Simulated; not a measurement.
Structure search for Hf5Te

Computed with an electronic-structure code, DFT PBE, scalar-relativistic, plane waves, PAW. All cells share a 420 eV cutoff and Γ-centred k meshes spaced at most about 0.3 Å⁻¹ (about 0.25 or finer for metals, 2π included). No spin polarisation.

Energies over the elements count from the elements' standard structures at the same level, with no fitted energy shifts.

Temperature and zero-point effects are left out. The comparison covers the computed candidates alone. Spin–orbit coupling, which can matter for Hf and Te, is left out. The reference form of Te is held partly by dispersion forces, which this level lacks.

Invented guesses were relaxed alike, and ends that match in structure were merged. ΔE counts from the first row. Coordination counts Hf atoms around Te (those within 1.25 times the shortest such distance or 1.15 times the sum of covalent radii; a plus sign parts nearer from farther groups). The ends were matched against large subsets of the Crystallography Open Database and the Materials Project, so a missing match doesn't prove that a structure is unreported.

| # | reached from | type and space group | atoms | Å³/atom | coordination | ΔE (meV/atom) | gap on mesh (eV) | in databases |
| --- | --- | --- | --- | --- | --- | --- | --- | --- |
| 1 | random cell | R-3m (No. 166) | 6 | 23.0 | Te 6+6 | 0 | 0.00 | no match |
| 2 | HoCu5 type (F-43m) | F-43m (No. 216) | 6 | 23.6 | Te 16 | 324 | 0.00 | no match |
| 3 | random cell | P4/mmm (No. 123) | 6 | 26.2 | Te 8 | 426 | 0.00 | no match |
| 4 | CaZn5 type (P6/mmm) | CaCu5, P6/mmm (No. 191) | 6 | 25.3 | Te 6+12 | 572 | 0.00 | no match |

The lowest: Space group R-3m (No. 166), trigonal, a = 5.867 Å, c = 13.884 Å. Around Hf on a site of symmetry 3m lie 10 Hf at 3.20–3.47 Å, 3 Te at 3.46 Å and 3 Hf at 3.68 Å; Hf on a site of symmetry 2/m has 2 Te at 2.87 Å, 4 Hf at 2.93 Å and 6 Hf at 3.34–3.47 Å; Te is surrounded by 6 Hf at 2.87 Å and 6 Hf at 3.46 Å. Its energy over the elements is +0.01 eV/atom. The formation energy is too near zero to say whether this cell lies below the elements. An observed structure of this formula, if there is one, may be missing.

```
CELL_PARAMETERS angstrom
2.93332 1.69355 4.62808
-2.93332 1.69355 4.62808
0.00000 -3.38710 4.62808
ATOMIC_POSITIONS crystal
Hf 0.11513 0.11513 0.11513
Hf 0.88487 0.88487 0.88487
Hf 0.50000 0.00000 0.50000
Hf 0.50000 0.50000 0.00000
Hf 0.00000 0.50000 0.50000
Te 0.50000 0.50000 0.50000
```

The second: Space group F-43m (No. 216), cubic, a = 8.273 Å. Around Hf on a site of symmetry -43m lie 12 Hf at 3.42 Å and 4 Te at 3.58 Å; Hf on a site of symmetry 3m has 6 Hf at 2.86–2.99 Å, 3 Hf at 3.42 Å and 3 Te at 3.44 Å; Te is surrounded by 16 Hf at 3.44–3.58 Å. Counting Hf atoms around Te, the first has Te 6+6 and the second has Te 16. Cells relaxed within their symmetry can be saddle points. Some structure types and database cells were kept out of the candidates from the start, so a known form may be missing.
